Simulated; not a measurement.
TaBe: convergence with n extra bands

The system is TaBe.

```
Ta Be
1.0
     0.00000    2.16700    2.16700
     2.16700    0.00000    2.16700
     2.16700    2.16700    0.00000
Ta Be
1 1
Direct
  0.50197 0.50730 0.50581
  0.01072 0.98801 0.00087
```

The cell was built by a generator and needn't be a form met in nature.

The cell isn't the ideal one: atoms moved at random, drawn with an rms of 0.05 Å.

```yaml
Program: an electronic-structure code
Task: convergence study
Functional: PBE
Potentials_or_basis: built-in PAW
Cutoff: "420 eV (not typed: the program's choice for these potentials)"
k_mesh: 8 × 8 × 8
Occupations: methfessel-paxton, width 0.1 eV
Spin: no spin polarisation
```

These are the settings of the first run; the series varies n extra bands, with any setting tied to it.

Hardware: 2 threads of Intel(R) Xeon(R) Platinum 8175M CPU @ 2.50GHz (Skylake/Cascade Lake), on a shared host.

```
n extra bands  energy less the tightest run, at zero smearing (meV/atom)  SCF cycles  CPU time (s)  peak memory (GiB)
            1                                                       0.00           5           5.2               0.39
            2                                                       0.00           5           5.1                0.4
            4                                                       0.00           6           5.6               0.41
            8                                                       0.00           6           6.6               0.42
           16                                                       0.00           6           8.2               0.46
           32                                                       0.00           6            12               0.52
```

Against the tightest run, the energy stays within 1 meV/atom from 1 on. The tightest run that finished is the yardstick and may itself not be fully converged.

The run has no spin-orbit coupling, so splittings on Ta are missing.
